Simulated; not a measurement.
**CrN (zincblende): equation of state and elastic constants**

The task here is to estimate one member of a computed series from the others.

Program: an electronic-structure code. Level of theory: DFT PBEsol, scalar-relativistic, plane waves, PAW. These are calculated values, not measurements.

1 further run of the same task is left out (set aside as unsound or not needed).

## The structure to begin with

The structure is cubic, space group F-43m (No. 216). Conventional cell: a = 4.335 Å, b = 4.335 Å, c = 4.335 Å, α = 90.00°, β = 90.00°, γ = 90.00°. Cr (site symmetry -43m) is surrounded by 4 N at 1.88 Å. N (site symmetry -43m) is surrounded by 4 Cr at 1.88 Å.

Coordinates:

```xyz
2
Lattice="0.0000 2.1673 2.1673 2.1673 0.0000 2.1673 2.1673 2.1673 0.0000" Properties=species:S:1:pos:R:3 pbc="T T T"
Cr    0.0000    0.0000    0.0000
N     1.0837    1.0837    1.0837
```

An earlier run at PBEsol left this cell at 10.180 Å³/atom and 0.01 GPa (12×12×12 mesh).

Volume factors to run: 0.980, 1.020, 0.960, 1.040.

Set-up of the first run:

The input, input.yaml:

```yaml
crystal:
  lattice:
    - [0.0, 2.1527546705, 2.1527546705]
    - [2.1527546705, 0.0, 2.1527546705]
    - [2.1527546705, 2.1527546705, 0.0]
  atoms:
    - { symbol: Cr, position: [0.0, 0.0, 0.0], spin: 1.63 }
    - { symbol: "N", position: [0.25, 0.25, 0.25] }
basis:
  ecutwfc: 420
  ecutrho_ratio: 4
kpoints:
  mp_grid: { grid: [12, 12, 12] }
hamiltonian:
  xc: pbesol
scf:
  occupations: { method: gaussian, width: 0.05 }
output:
  forces: true
  stress: true
  eigenvalues: true
  populations: true
magnetization:
  spin_polarized: true
```

Launch:

```sh
$ dft run input.yaml --threads 4 --pin off --max-ram 4096MiB --backend cpu --events-out ev --progress --plain --runs-dir out
```

Steps of the session up to this table: Volume × 0.980; Volume × 1.020; Scaling the volume by 0.960; At 1.040 of the relaxed volume.

One of the session's tables, all rows but one given; the rest of the session is left out.

It belongs to the step «Energy and pressure against volume». 

| volume (Å³/atom) | energy (meV/atom) | pressure (GPa) | moment of atom 1 (μB) |
| --- | --- | --- | --- |
| 9.773 | 11.77 | 8.61 | 1.29 |
| 9.977 | ? | ? | ? |
| 10.180 | 0.00 | 0.01 | 1.48 |
| 10.384 | 2.97 | -4.66 | 1.51 |
| 10.587 | 11.50 | -8.73 | 1.54 |

Estimate the missing values for volume (Å³/atom) = 9.977.

Worked estimate for «energy (meV/atom)». A straight line through the neighbours (9.773, 11.77) and (10.180, 0.00) gives 11.77 + (0.00 − 11.77) × (9.977 − 9.773) / (10.180 − 9.773) = 5.87; a parabola fitted to 3 rows on both sides gives 2.92.

As computed: energy (meV/atom): 3.28; pressure (GPa): 4.79; moment of atom 1 (μB): 1.43. In «energy (meV/atom)» the line misses by +2.59 and the parabola by -0.36.

Limits of these values: Warnings in the runs' records: stability check not made.

Run times: 6 of the runs behind this (inputs of 2 atoms) needed 4.7 to 61 s of wall time each (median 5 s), on 4 threads (processor not recorded). Of these: PBEsol single point (4 runs), 4.7 to 5.1 s each; PBEsol elastic-constant run, 61 s. This isn't a like-for-like benchmark. The program was a development build.
